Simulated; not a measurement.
input.yaml

```yaml
crystal:
  lattice:
    - [0.0, 2.6451912095, 2.6451912095]
    - [2.6451912095, 0.0, 2.6451912095]
    - [2.6451912095, 2.6451912095, 0.0]
  atoms:
    - { symbol: Co, position: [0.125, 0.125, 0.125], spin: 1.736 }
    - { symbol: Co, position: [0.875, 0.875, 0.875], spin: 1.736 }
hamiltonian:
  xc: blyp
  pseudopotentials:
    kind: paw
    paw:
      Co: "pseudopotentials/Co.paw"
basis:
  ecutwfc: 420
  fft_grid_basis: typed
kpoints:
  mp_grid: { grid: [12, 12, 12], shift: [0, 0, 0] }
magnetization:
  spin_polarized: true
scf:
  occupations: { method: fermi_dirac, width: 0.05 }
  lower_state_search: "off"
output:
  stress: true
  write_density: true
  write_potential: true
  elf: true
  volumetric_format: npy
```

Output

```
Engine: dft, aarch64-unknown-linux-gnu
Pseudopotentials: kind: paw
Pseudopotential: Co, paw, valence charge 17, recommended cutoff 420 eV (normal) 
Functional definition: BLYP
  parameter beta = 0.0042
  parameter a = 0.04918
  parameter b = 0.132
  parameter c = 0.2533
  parameter d = 0.349
  exchange = b88_x(beta = beta)
  correlation = lyp_c(a = a, b = b, c = c, d = d)
Crystal: 2 atoms, lattice volume = 37.017 Å³
Basis set: ecut = 420 eV, 725 PW (Γ), exchange–correlation on 54×54×54 points (8 copies of the dense FFT grid, shifted against one another)
Bands: 23, of which v1, the nominal top of the filled ones, is band 17 counted from 1 (16 counted from 0)
Symmetry: 48 space group operations
Space group: Fd-3m (ITA 227), of the structure as read, at distance tolerance 3.3e-5 Å
Magnetic group: BNS 227.128 (UNI 1630), of the structure as read, at distance tolerance 3.3e-5 Å
k-points: 72 of 1728
Non-local potential: Co, projectors of the file, l = 0: 3, l = 1: 2, l = 2: 3, l = 3: 1
PAW form: soft (Blöchl's): semilocal exchange-correlation on the pseudo side does not see the compensation charge
PAW frozen core: Co, regenerated for the run's functional, and the local potential with it (the file was generated under x = pbe(κ = 0.804, μ = 0.2195149727645171), c = pbe(β = 0.06672455060314922))
PAW one-centre angular grid: Co, 590 points (default); XC on 64 Gauss nodes
Initial density: superposition of atomic densities (chi_scale 0.1, normalization cell)
Starting moments: Σ|m| = 3.472 μB on 2 of 2 sites
Initial wavefunctions: pseudopotential atomic-orbital guess
Functional: x = b88, c = lyp
SCF iter   1: F=—  HF=-10267.133297 eV  |F-HF|=—  |Δ(HF+E_count)|=         —  Δρ=7.04e-2 (↑7.04e-2 ↓3.96e-2)  dr2=3.69e0  dr2_m=1.64e-1  M=3.196 μB ∫|m|=3.243 μB  β_m=1.00  ethr=3.10e-3  ⟨swp⟩=5.5  Hψ=13066  notcnv=0
spin=Collinear: Kerker preconditioning applied to the charge; magnetization (m = ρ↑ − ρ↓) channel mixes plain (no charge-response kernel on spin).
SCF iter   2: F=—  HF=-10266.690835 eV  |F-HF|=—  |Δ(HF+E_count)|=   4.42e-1  Δρ=2.34e-2 (↑2.23e-2 ↓2.34e-2)  dr2=4.75e-1  dr2_m=9.07e-2  M=3.343 μB ∫|m|=3.489 μB  β_m=1.00  ethr=3.10e-3  ⟨swp⟩=2.1  Hψ=6513  notcnv=0  defer=27
SCF iter   3: F=—  HF=-10266.595628 eV  |F-HF|=—  |Δ(HF+E_count)|=   9.52e-2  Δρ=1.32e-2 (↑1.32e-2 ↓1.24e-2)  dr2=3.08e-1  dr2_m=5.92e-3  M=3.381 μB ∫|m|=3.559 μB  β_m=1.00  ethr=1.40e-3  ⟨swp⟩=2.0  Hψ=4359  notcnv=0  defer=27
SCF iter   4: F=—  HF=-10266.522106 eV  |F-HF|=—  |Δ(HF+E_count)|=   7.35e-2  Δρ=8.84e-3 (↑3.87e-3 ↓8.84e-3)  dr2=2.14e-2  dr2_m=8.21e-3  M=3.442 μB ∫|m|=3.644 μB  β_m=1.00  ethr=9.06e-4  ⟨swp⟩=2.7  Hψ=5619  notcnv=0  defer=27
SCF iter   5: F=—  HF=-10266.553197 eV  |F-HF|=—  |Δ(HF+E_count)|=   3.11e-2  Δρ=6.06e-3 (↑3.40e-3 ↓6.06e-3)  dr2=2.04e-2  dr2_m=1.08e-3  M=3.463 μB ∫|m|=3.677 μB  β_m=1.00  ethr=6.29e-5  ⟨swp⟩=1.1  Hψ=4128  notcnv=0  defer=27
SCF iter   6: F=—  HF=-10266.578222 eV  |F-HF|=—  |Δ(HF+E_count)|=   2.50e-2  Δρ=2.81e-3 (↑2.81e-3 ↓1.61e-3)  dr2=4.26e-3  dr2_m=1.53e-4  M=3.462 μB ∫|m|=3.687 μB  β_m=0.30  ethr=6.00e-5  ⟨swp⟩=2.0  Hψ=6568  notcnv=0  defer=27
Mixer restart at iter 6: flushing history
spin-set hold released at iteration 6 (site moments contracting): the magnetisation degrees of freedom join the quasi-Newton model from the next iteration; the mixer history was flushed
SCF iter   7: F=—  HF=-10266.594277 eV  |F-HF|=—  |Δ(HF+E_count)|=   1.61e-2  Δρ=2.51e-3 (↑2.51e-3 ↓5.96e-4)  dr2=1.67e-3  dr2_m=5.81e-4  M=3.473 μB ∫|m|=3.702 μB  β_m=0.65  ethr=1.25e-5  ⟨swp⟩=2.4  Hψ=5130  notcnv=0  defer=26
SCF iter   8: F=—  HF=-10266.612881 eV  |F-HF|=—  |Δ(HF+E_count)|=   1.86e-2  Δρ=3.72e-3 (↑3.72e-3 ↓1.15e-3)  dr2=5.09e-3  dr2_m=5.94e-4  M=3.497 μB ∫|m|=3.746 μB  β_m=0.61  ethr=4.90e-6  ⟨swp⟩=2.0  Hψ=6361  notcnv=0  defer=26
SCF iter   9: F=—  HF=-10266.611943 eV  |F-HF|=—  |Δ(HF+E_count)|=   9.38e-4  Δρ=2.04e-3 (↑4.56e-4 ↓2.04e-3)  dr2=4.97e-4  dr2_m=4.72e-4  M=3.508 μB ∫|m|=3.759 μB  β_m=0.73  ethr=4.90e-6  ⟨swp⟩=2.0  Hψ=6566  notcnv=0  defer=26
SCF iter  10: F=—  HF=-10266.612178 eV  |F-HF|=—  |Δ(HF+E_count)|=   2.35e-4  Δρ=1.27e-3 (↑3.36e-4 ↓1.27e-3)  dr2=4.84e-4  dr2_m=8.13e-5  M=3.510 μB ∫|m|=3.763 μB  β_m=0.86  ethr=1.46e-6  ⟨swp⟩=2.2  Hψ=4791  notcnv=0  defer=25
SCF iter  11: F=—  HF=-10266.612120 eV  |F-HF|=—  |Δ(HF+E_count)|=   5.81e-5  Δρ=5.82e-5 (↑1.17e-5 ↓5.82e-5)  dr2=6.88e-7  dr2_m=3.49e-7  M=3.509 μB ∫|m|=3.764 μB  β_m=0.81  ethr=1.42e-6  ⟨swp⟩=2.1  Hψ=4397  notcnv=0  defer=25
SCF iter  12: F=—  HF=-10266.612116 eV  |F-HF|=—  |Δ(HF+E_count)|=   3.39e-6  Δρ=3.99e-5 (↑3.99e-5 ↓3.39e-5)  dr2=9.29e-7  dr2_m=8.81e-9  M=3.509 μB ∫|m|=3.764 μB  β_m=0.91  ethr=2.02e-9  ⟨swp⟩=2.0  Hψ=5850  notcnv=0  defer=25
SCF iter  13: F=-10266.612116 eV  HF=-10266.612116 eV  |F-HF|=1.59e-8  |Δ(HF+E_count)|=   8.07e-9  Δρ=2.41e-6 (↑2.01e-6 ↓2.41e-6)  dr2=6.39e-9  dr2_m=1.13e-10  M=3.509 μB ∫|m|=3.764 μB  ethr=2.94e-10  ⟨swp⟩=7.0  Hψ=19788  notcnv=0
the search or the solves at the SCF's close seem to have found levels that the self-consistency loop had missed (the run counts 1). By its estimate they hold under 1e-12 electrons; where the run keeps them, the occupations were computed again with them
SCF 1 converged in 13 iterations: F = -10266.612116 eV  dr2 = 6.39e-9
SCF converged after 13 iterations
Magnetization: 3.5092 μB (18.7546 up, 15.2454 down)
Absolute magnetization: 3.7654 μB (∫|ρ↑−ρ↓|, with the PAW one-centre terms)
Spin contamination: 0.0773 ħ² per cell (⟨S²⟩ above its minimum at these occupations)
Per-site moments (μB) at R_I (Å): [(1.7858007042052384, 0.9449561489338925), (1.7858007042052384, 0.9449561489338925)]
Free energy (F): -10266.612116 eV
Harris-Foulkes:  -10266.612116 eV  (|F-HF|=1.59e-8)
Internal energy: -10266.594751 eV  (E = F + TS)
E sigma→0 (E₀):  -10266.603434 eV
Entropy (-TS):   -0.017365 eV (-8.682 meV/atom)
Fermi energy:    9.544749 eV
--- Per-component energies (eV) ---
  E_band       = -783.496772
  E_kinetic    = 904.658477
  E_local      = -7743.171031  (includes V_loc(G=0)·N_el)
  E_nonlocal   = 913.445904
  E_hartree    = 3264.950488
  E_xc         = -310.863184
  E_vxc        = -399.152933  (∫ρ·V_xc dr)
  E_paw        = -3058.290119  (= ΣΔE_a)
  E_vpaw       = -989.174230  (= ΣTr[D̂ρ^β])
  E_aug_tail   = 0.000114  (compensation charges beyond the density's cutoff)
  E_ewald      = -4237.339582
  E_core_change = 0.014181  (= ΣΔE_core)
  E_smearing   = -0.017365  (= −TS)
  E_closure    = -0.000000  (closes the sum)
  Σ components = -10266.612116   (vs F -10266.612116, Δ=0.00e0)
--- Stress (GPa, compression-positive) ---
       -5.687478       0.000000      -0.000000
        0.000000      -5.687478      -0.000000
        0.000000       0.000000      -5.687478
  P = ⅓ Tr σ = -5.6875 GPa (-56.875 kbar)
--- Band table (eV; the first three rows and the last of 144) ---
  k-point 0 ↑: bands = ["-86.1326", "-86.0300", "-49.5482", "-49.5482", "-49.5482", "-49.3460", "-49.3460", "-49.3460", "3.6391", "6.4592", "6.4592", "6.6181", "6.6181", "6.6181", "7.9482", "7.9482", "7.9482", "8.7225", "8.7225", "20.4820", "20.4820", "20.4820", "21.0357"]
  k-point 1 ↑: bands = ["-86.1313", "-86.0313", "-49.5496", "-49.5496", "-49.5476", "-49.3469", "-49.3446", "-49.3446", "3.7534", "6.4172", "6.4172", "6.6218", "6.6825", "6.6825", "7.9179", "7.9393", "7.9393", "8.7270", "8.7270", "18.5939", "19.8102", "19.8102", "21.7682"]
  k-point 2 ↑: bands = ["-86.1276", "-86.0351", "-49.5534", "-49.5534", "-49.5458", "-49.3493", "-49.3409", "-49.3409", "4.0884", "6.3729", "6.3729", "6.6367", "6.7795", "6.7795", "7.8382", "7.9282", "7.9282", "8.7356", "8.7356", "16.3679", "19.0380", "19.0380", "21.8500"]
  k-point 71 ↓: bands = ["-83.9126", "-83.9126", "-47.4976", "-47.4976", "-47.3466", "-47.3466", "-47.1942", "-47.1942", "7.5460", "7.5460", "8.0200", "8.0200", "8.7909", "8.7909", "9.1432", "9.1432", "10.8443", "10.8443", "11.8310", "11.8310", "12.7585", "12.7585", "22.7422"]
```

Run time: the BLYP equation of state behind this (2 atoms in its input) took 7.7 s of wall time on 2 threads of Arm Neoverse V1. The host was shared with other jobs. The program was a development build.
